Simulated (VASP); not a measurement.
**BaS (strained rocksalt): one PBE single-point calculation in two programs**

```cif
data_structure
_symmetry_space_group_name_H-M 'P 1'
_symmetry_Int_Tables_number 1
_cell_length_a 4.4120
_cell_length_b 4.4120
_cell_length_c 4.5422
_cell_angle_alpha 59.019
_cell_angle_beta 59.019
_cell_angle_gamma 61.962
_cell_volume 62.41
loop_
_atom_site_label
_atom_site_type_symbol
_atom_site_fract_x
_atom_site_fract_y
_atom_site_fract_z
_atom_site_occupancy
Ba1 Ba 0.00000 0.00000 0.00000 1
S1 S 0.50000 0.50000 0.50000 1
```

Datasets and cutoffs are each program's own. VASP's cell holds 16 valence electrons and the unnamed code's 16. The unnamed code's stress includes a Pulay correction; VASP's doesn't.

Cutoffs: 520 eV in VASP, 420 eV in the unnamed code. k meshes: 8×8×8 and 8×8×8.

|  | VASP | unnamed code |
| --- | --- | --- |
| gap between bands v and c | 1.81 eV | 1.93 eV |
| least direct gap | 1.95 eV | 2.03 eV |
| pressure | 4.2 GPa | 3.5 GPa |

Band v is the last that the valence electrons fill when counted band by band, and c is the next. Levels in eV from the top of v, the unnamed code:

```tsv
point	v−1	v	c	c+1
Γ	-0.25	0.00	3.57	3.67
X	-0.34	-0.04	1.99	5.67
K	-0.75	-0.32	3.07	5.66
L	-1.30	-1.26	5.47	5.61
W	-0.64	-0.30	4.02	4.02
```

VASP:

```json
{"point": "Γ", "v−1": "-0.27", "v": "0.00", "c": "3.45", "c+1": "3.55"}
{"point": "X", "v−1": "-0.39", "v": "-0.08", "c": "1.86", "c+1": "5.56"}
{"point": "K", "v−1": "-0.83", "v": "-0.41", "c": "2.99", "c+1": "5.73"}
{"point": "L", "v−1": "-1.39", "v": "-1.36", "c": "5.50", "c+1": "5.62"}
{"point": "W", "v−1": "-0.73", "v": "-0.38", "c": "3.98", "c+1": "4.01"}
```

Time and hardware: the PBE single point behind this (2 atoms in its input) took 68 s of wall time on one MPI rank of Intel Xeon Platinum 8488C. Command: `mpirun -np 1 vasp_std`. The host was shared, so the time is rough.
